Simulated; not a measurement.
All numbers below come from an electronic-structure code, DFT PBE, scalar-relativistic, plane waves, PAW. Settings: cutoff 420 eV, Γ-centred meshes spaced at most about 0.3 Å⁻¹, and about 0.25 Å⁻¹ or finer for metals (2π included), Gaussian smearing. No spin polarisation.

All energies are static (0 K, no zero-point motion).

Two relaxed structures of Ga3O2:

A.

```yaml
crystal:
  lattice:
    - [3.01131, 0.00000, 0.00000]
    - [-1.50565, 2.60787, 0.00000]
    - [0.00000, 0.00000, 9.37900]
  atoms:
    - { symbol: Ga, position: [0.33333, 0.66667, 0.62921] }
    - { symbol: Ga, position: [0.00000, 0.00000, 0.00000] }
    - { symbol: Ga, position: [0.66667, 0.33333, 0.37079] }
    - { symbol: O, position: [0.33333, 0.66667, 0.27142] }
    - { symbol: O, position: [0.66667, 0.33333, 0.72858] }
```

B.

```yaml
crystal:
  lattice:
    - [3.08820, 0.00000, 0.00000]
    - [-1.54410, 2.67446, 0.00000]
    - [0.00000, 0.00000, 9.03253]
  atoms:
    - { symbol: Ga, position: [0.00000, 0.00000, 0.00000] }
    - { symbol: Ga, position: [0.33333, 0.66667, 0.74749] }
    - { symbol: Ga, position: [0.66667, 0.33333, 0.25251] }
    - { symbol: O, position: [0.33333, 0.66667, 0.33538] }
    - { symbol: O, position: [0.66667, 0.33333, 0.66462] }
```

Problem. Which placement of the atoms is lower in energy, and by how much?

Solution. B is lower, by 114 meV/atom. The two share one framework of sites and differ in which element sits where. A has space group P-3m1 (No. 164), 14.7 Å³/atom and no gap on its mesh; B has space group P-3m1 (No. 164), 14.9 Å³/atom and no gap. Counting O atoms around Ga (those within 1.25 times the shortest such distance or 1.15 times the sum of covalent radii; the shortest distance is added where it is long for a bond; a slash parts the counts of unlike sites), A has Ga 3/6 from 3.1 Å and B has Ga 3/6 from 3.5 Å. In A, around Ga on a site of symmetry 3m lie 3 O at 1.97 Å; Ga on a site of symmetry -3m has 6 Ga at 3.01 Å and 6 O at 3.08 Å; around O lie 3 Ga at 1.97 Å, 6 O at 3.01 Å and 3 Ga at 3.08 Å. In B, around Ga on a site of symmetry -3m lie 6 Ga at 2.90 Å and 6 Ga at 3.09 Å; Ga on a site of symmetry 3m is surrounded by 3 O at 1.93 Å and 3 Ga at 2.90 Å; O is surrounded by 3 Ga at 1.93 Å. Both come from invented guesses.

No dispersion correction is applied, so the spacing and binding between layers, chains or molecules are poorly described (P-3m1 at 14.7 Å³/atom, P-3m1 at 14.9 Å³/atom), and this can change margins and order among such cells. In P-3m1 at 14.7 Å³/atom, P-3m1 at 14.9 Å³/atom an odd number of electrons in the primitive cell allows no gap without spin; a larger cell or a magnetic state could open one. Cells relaxed within their symmetry can be saddle points.
